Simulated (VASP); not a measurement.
# CdS: stacking-fault energies

CdS, F-43m (no. 216), 14 atoms in the cell. PBE, tilted supercell; PAW potentials Cd, S (PBE set).

Layers: 7; Slip plane: (111); Slip vector: 1/6<112>.

## Input

INCAR.step1:
```
SYSTEM = CdS
  ALGO = Normal
  EDIFF = 1E-7
  EDIFFG = -0.005
  ENCUT = 420
  IBRION = 2
  ISIF = 3
  ISMEAR = 0
  KPAR = 4
  LASPH = .TRUE.
  LCHARG = .FALSE.
  LREAL = .FALSE.
  LWAVE = .FALSE.
  NELM = 100
  NSW = 30
  PREC = Accurate
  SIGMA = 0.05
```

INCAR.step2, as INCAR.step1 but for:
```
- EDIFF = 1E-7
- EDIFFG = -0.005
- ENCUT = 420
- IBRION = 2
- ISIF = 3
- NSW = 30
+ EDIFF = 1E-6
+ ENCUT = 440
+ NCORE = 2
```

INCAR.step3, as INCAR.step2 but for:
```
+ EDIFFG = -0.02
+ IBRION = 2
+ NSW = 20
```

KPOINTS.step1:
```
k-points
0
Gamma
  7 7 7
```

KPOINTS.step2:
```
Automatic mesh
0
Gamma
  7 7 1
  0 0 0
```

POSCAR.step1:
```
CdS
1.0
    0.0000000000      2.9165000000      2.9165000000
    2.9165000000      0.0000000000      2.9165000000
    2.9165000000      2.9165000000      0.0000000000
Cd S
1 1
Direct
    0.0000000000      0.0000000000      0.0000000000
    0.2500000000      0.2500000000      0.2500000000
```

POSCAR.step2:
```
CdS
1.0
    2.9620382510     -2.9620382510      0.0000000000
    0.0000000000      2.9620382510     -2.9620382510
   14.8101912550     14.8101912550     11.8481530040
Cd S
7 7
Direct
    0.5714285710      0.1428571430      0.0178592860
    0.8571428570      0.7142857140      0.1607164290
    0.1428571430      0.2857142860      0.3035735710
    0.4285714290      0.8571428570      0.4464307140
    0.7142857140      0.4285714290      0.5892878570
    0.0000000000      0.0000000000      0.7321450000
    0.2857142860      0.5714285710      0.8750021430
    0.5357142860      0.0714285710      0.1250021430
    0.8214285710      0.6428571430      0.2678592860
    0.1071428570      0.2142857140      0.4107164290
    0.3928571430      0.7857142860      0.5535735710
    0.6785714290      0.3571428570      0.6964307140
    0.9642857140      0.9285714290      0.8392878570
    0.2500000000      0.5000000000      0.9821450000
```

POSCAR.step3:
```
CdS
1.0
    2.9620382510     -2.9620382510      0.0000000000
    0.0000000000      2.9620382510     -2.9620382510
   14.3165182131     15.0570277759     12.0949895249
Cd S
7 7
Selective dynamics
Direct
    0.5744051190      0.1443454170      0.0178592860  F F T
    0.8839289290      0.7276787500      0.1607164290  F F T
    0.1934527380      0.3110120830      0.3035735710  F F T
    0.5029765480      0.8943454170      0.4464307140  F F T
    0.8125003570      0.4776787500      0.5892878570  F F T
    0.1220241670      0.0610120830      0.7321450000  F F T
    0.4315479760      0.6443454170      0.8750021430  F F T
    0.5565479760      0.0818454170      0.1250021430  F F T
    0.8660717860      0.6651787500      0.2678592860  F F T
    0.1755955950      0.2485120830      0.4107164290  F F T
    0.4851194050      0.8318454170      0.5535735710  F F T
    0.7946432140      0.4151787500      0.6964307140  F F T
    0.1041670240      0.9985120830      0.8392878570  F F T
    0.4136908330      0.5818454170      0.9821450000  F F T
```

POSCAR.step4:
```
CdS
1.0
    2.9620382510     -2.9620382510      0.0000000000
    0.0000000000      2.9620382510     -2.9620382510
   13.8228451713     15.3038642968     12.3418260458
Cd S
7 7
Selective dynamics
Direct
    0.5773816670      0.1458336900      0.0178592860  F F T
    0.9107150000      0.7410717860      0.1607164290  F F T
    0.2440483330      0.3363098810      0.3035735710  F F T
    0.5773816670      0.9315479760      0.4464307140  F F T
    0.9107150000      0.5267860710      0.5892878570  F F T
    0.2440483330      0.1220241670      0.7321450000  F F T
    0.5773816670      0.7172622620      0.8750021430  F F T
    0.5773816670      0.0922622620      0.1250021430  F F T
    0.9107150000      0.6875003570      0.2678592860  F F T
    0.2440483330      0.2827384520      0.4107164290  F F T
    0.5773816670      0.8779765480      0.5535735710  F F T
    0.9107150000      0.4732146430      0.6964307140  F F T
    0.2440483330      0.0684527380      0.8392878570  F F T
    0.5773816670      0.6636908330      0.9821450000  F F T
```

POSCAR.step5:
```
CdS
1.0
    2.9620382510     -2.9620382510      0.0000000000
    0.0000000000      2.9620382510     -2.9620382510
   13.3291721295     15.5507008177     12.5886625667
Cd S
7 7
Selective dynamics
Direct
    0.5803582140      0.1473219640      0.0178592860  F F T
    0.9375010710      0.7544648210      0.1607164290  F F T
    0.2946439290      0.3616076790      0.3035735710  F F T
    0.6517867860      0.9687505360      0.4464307140  F F T
    0.0089296430      0.5758933930      0.5892878570  F F T
    0.3660725000      0.1830362500      0.7321450000  F F T
    0.7232153570      0.7901791070      0.8750021430  F F T
    0.5982153570      0.1026791070      0.1250021430  F F T
    0.9553582140      0.7098219640      0.2678592860  F F T
    0.3125010710      0.3169648210      0.4107164290  F F T
    0.6696439290      0.9241076790      0.5535735710  F F T
    0.0267867860      0.5312505360      0.6964307140  F F T
    0.3839296430      0.1383933930      0.8392878570  F F T
    0.7410725000      0.7455362500      0.9821450000  F F T
```

POSCAR.step6:
```
CdS
1.0
    2.9620382510     -2.9620382510      0.0000000000
    0.0000000000      2.9620382510     -2.9620382510
   12.8354990876     15.7975373386     12.8354990876
Cd S
7 7
Selective dynamics
Direct
    0.5833347620      0.1488102380      0.0178592860  F F T
    0.9642871430      0.7678578570      0.1607164290  F F T
    0.3452395240      0.3869054760      0.3035735710  F F T
    0.7261919050      0.0059530950      0.4464307140  F F T
    0.1071442860      0.6250007140      0.5892878570  F F T
    0.4880966670      0.2440483330      0.7321450000  F F T
    0.8690490480      0.8630959520      0.8750021430  F F T
    0.6190490480      0.1130959520      0.1250021430  F F T
    0.0000014290      0.7321435710      0.2678592860  F F T
    0.3809538100      0.3511911900      0.4107164290  F F T
    0.7619061900      0.9702388100      0.5535735710  F F T
    0.1428585710      0.5892864290      0.6964307140  F F T
    0.5238109520      0.2083340480      0.8392878570  F F T
    0.9047633330      0.8273816670      0.9821450000  F F T
```

Commands (each step's output is kept before the next begins):
```
cat potpaw_PBE.64/Cd/POTCAR potpaw_PBE.64/S/POTCAR > POTCAR
cp INCAR.step1 INCAR
cp KPOINTS.step1 KPOINTS
cp POSCAR.step1 POSCAR
mpirun -np 8 vasp_std > vasp.out
rm WAVECAR CHG
cp INCAR.step2 INCAR
cp KPOINTS.step2 KPOINTS
cp POSCAR.step2 POSCAR
mpirun -np 8 vasp_std > vasp.out
rm WAVECAR CHG
cp INCAR.step3 INCAR
cp POSCAR.step3 POSCAR
mpirun -np 8 vasp_std > vasp.out
rm WAVECAR CHG
cp POSCAR.step4 POSCAR
mpirun -np 8 vasp_std > vasp.out
rm WAVECAR CHG
cp POSCAR.step5 POSCAR
mpirun -np 8 vasp_std > vasp.out
rm WAVECAR CHG
cp POSCAR.step6 POSCAR
mpirun -np 8 vasp_std > vasp.out
```

## Result

- Stable fault (mJ/m²): -5
- Highest of the places run (mJ/m²): 587
- Fault area a cell (Å²): 15.196

Energy along the slip:

| Share of the slip vector | mJ/m² |
|---|---|
| 0.00 | 0 |
| 0.25 | 376 |
| 0.50 | 587 |
| 0.75 | 374 |
| 1.00 | -5 |

Limits: the atoms relax along the third lattice vector alone, which leans a little with the slip; the slip tilts the cell and so moves its k mesh: energies under about 10 mJ/m² aren't resolved.

VASP 6.6.1 took 1696 s on 8 cores (Intel Xeon 6975P-C (Granite Rapids)), a shared host.
